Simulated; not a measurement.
An input:

```yaml
crystal:
  lattice:
    - [2.5302489981, 0.0, 0.0]
    - [-1.265124499, 2.1912599102, 0.0]
    - [0.0, 0.0, 8.2617582564]
  atoms:
    - { symbol: Cu, position: [1.0, 1.0, 1.0] }
    - { symbol: Cu, position: [1.0, 1.0, 0.5] }
    - { symbol: Cu, position: [0.3333333333, 0.6666666667, 0.25] }
    - { symbol: Cu, position: [0.6666666667, 0.3333333333, 0.75] }
hamiltonian:
  xc: r2scan
  pseudopotentials:
    kind: paw
    paw:
      Cu: "pseudopotentials/Cu.paw"
basis:
  ecutwfc: 500
  fft_grid_basis: typed
kpoints:
  mp_grid: { grid: [19, 19, 5], shift: [0, 0, 0] }
magnetization:
  spin_polarized: false
scf:
  occupations: { method: fermi_dirac, width: 0.1 }
```

and its output:

```
Engine: dft, x86_64-unknown-linux-gnu
Pseudopotentials: kind: paw
Pseudopotential: Cu, paw, valence charge 19, recommended cutoff 500 eV (meta_gga) 
Functional definition: r2SCAN
  parameter k0 = 0.174
  parameter k1 = 0.065
  parameter a1 = 4.9479
  exchange = r2scan_x(k0 = k0, k1 = k1, a1 = a1)
  correlation = r2scan_c
Crystal: 4 atoms, lattice volume = 45.807 Å³
Basis set: ecut = 500 eV, 1165 PW (Γ), exchange–correlation on 80×80×256 points (64 copies of the dense FFT grid, shifted against one another)
Bands: 43, of which v1, the nominal top of the filled ones, is band 38 counted from 1 (37 counted from 0)
Symmetry: 24 space group operations
Space group: P63/mmc (ITA 194), of the structure as read, at distance tolerance 3.6e-5 Å
k-points: 120 of 1805
Non-local potential: Cu, projectors of the file, l = 0: 3, l = 1: 2, l = 2: 3, l = 3: 1
PAW form: soft (Blöchl's): semilocal exchange-correlation on the pseudo side does not see the compensation charge
PAW frozen core: Cu, regenerated for the run's functional (the file was generated under x = pbe(κ = 0.804, μ = 0.2195149727645171), c = pbe(β = 0.06672455060314922))
PAW one-centre angular grid: Cu, 590 points (default); XC on 160 Gauss nodes
Initial density: superposition of atomic densities (neutral atoms: chi_scale 0, normalization atom), corrected by the library's trained network
Initial wavefunctions: pseudopotential atomic-orbital guess
Functional: x = r2scan, c = r2scan; τ floored in thin density (d = 2e-4 eV/Å³)
SCF iter   1: F=—  HF=-26525.022887 eV  |F-HF|=—  |Δ(HF+E_count)|=         —  Δρ=3.97e-2  dr2=3.95e-1  dr2_τ=2.93e-3  ethr=1.77e-3  ⟨swp⟩=4.7  Hψ=15248  notcnv=0
SCF iter   2: F=—  HF=-26524.979904 eV  |F-HF|=—  |Δ(HF+E_count)|=   4.30e-2  Δρ=1.05e-2  dr2=1.74e-2  dr2_τ=4.62e-3  ethr=5.19e-4  ⟨swp⟩=2.0  Hψ=9184  notcnv=0  defer=14
SCF iter   3: F=—  HF=-26524.958166 eV  |F-HF|=—  |Δ(HF+E_count)|=   2.17e-2  Δρ=9.34e-3  dr2=2.66e-2  dr2_τ=1.67e-4  ethr=2.29e-5  ⟨swp⟩=2.0  Hψ=10293  notcnv=0  defer=14
SCF iter   4: F=—  HF=-26524.951556 eV  |F-HF|=—  |Δ(HF+E_count)|=   6.61e-3  Δρ=1.83e-3  dr2=1.20e-3  dr2_τ=5.57e-5  ethr=2.29e-5  ⟨swp⟩=2.0  Hψ=7603  notcnv=0  defer=14
SCF iter   5: F=—  HF=-26524.952445 eV  |F-HF|=—  |Δ(HF+E_count)|=   8.89e-4  Δρ=3.02e-3  dr2=2.68e-3  dr2_τ=1.63e-5  ethr=1.59e-6  ⟨swp⟩=2.0  Hψ=9075  notcnv=0  defer=14
SCF iter   6: F=—  HF=-26524.952070 eV  |F-HF|=—  |Δ(HF+E_count)|=   3.75e-4  Δρ=6.54e-4  dr2=1.45e-4  dr2_τ=1.49e-6  ethr=1.59e-6  ⟨swp⟩=2.0  Hψ=7624  notcnv=0  defer=14
SCF iter   7: F=—  HF=-26524.952056 eV  |F-HF|=—  |Δ(HF+E_count)|=   1.37e-5  Δρ=1.22e-4  dr2=6.12e-6  dr2_τ=3.51e-8  ethr=1.91e-7  ⟨swp⟩=2.0  Hψ=7140  notcnv=0  defer=14
SCF iter   8: F=—  HF=-26524.952058 eV  |F-HF|=—  |Δ(HF+E_count)|=   1.89e-6  Δρ=2.18e-5  dr2=2.05e-7  dr2_τ=2.02e-9  ethr=8.06e-9  ⟨swp⟩=2.1  Hψ=7493  notcnv=0  defer=14
SCF iter   9: F=-26524.952058 eV  HF=-26524.952058 eV  |F-HF|=6.15e-10  |Δ(HF+E_count)|=   1.07e-7  Δρ=5.93e-6  dr2=1.02e-8  dr2_τ=1.12e-10  ethr=1.32e-10  ⟨swp⟩=2.8  Hψ=11127  notcnv=0
SCF 1 converged in 9 iterations: F = -26524.952058 eV  dr2 = 1.02e-8
SCF converged after 9 iterations
Free energy (F): -26524.952058 eV
Harris-Foulkes:  -26524.952058 eV  (|F-HF|=6.15e-10)
Internal energy: -26524.914444 eV  (E = F + TS)
E sigma→0 (E₀):  -26524.933251 eV
Entropy (-TS):   -0.037614 eV (-9.403 meV/atom)
Fermi energy:    17.254199 eV
--- Per-component energies (eV) ---
  E_band       = -1500.718788
  E_kinetic    = 1200.033001
  E_local      = -16016.039795  (includes V_loc(G=0)·N_el)
  E_nonlocal   = 1581.357309
  E_hartree    = 7080.822025
  E_xc         = -335.711312
  E_vxc        = -499.466459  (∫ρ·V_xc dr)
  E_paw        = -6712.355189  (= ΣΔE_a)
  E_vpaw       = -1964.222873  (= ΣTr[D̂ρ^β])
  E_aug_tail   = 0.000603  (compensation charges beyond the density's cutoff)
  E_vtau       = 35.962954  (kinetic-family band-sum trace: ∫τ·v_τ [+ j·A + Jᵃ·Aᵃ] dr)
  E_ewald      = -13321.816654
  E_core_change = -1.204432  (= ΣΔE_core)
  E_smearing   = -0.037614  (= −TS)
  E_closure    = -0.000000  (closes the sum)
  Σ components = -26524.952058   (vs F -26524.952058, Δ=0.00e0)
```

Command:

```sh
dft run input.yaml --threads 1 --pin off --max-ram 3584MiB --backend cpu --events-out ev --progress --plain --runs-dir out
```

On 1 thread of Intel(R) Xeon(R) Platinum 8259CL CPU @ 2.50GHz (Skylake/Cascade Lake) (shared host) this took about 22 s of wall time and 22 s of CPU time.
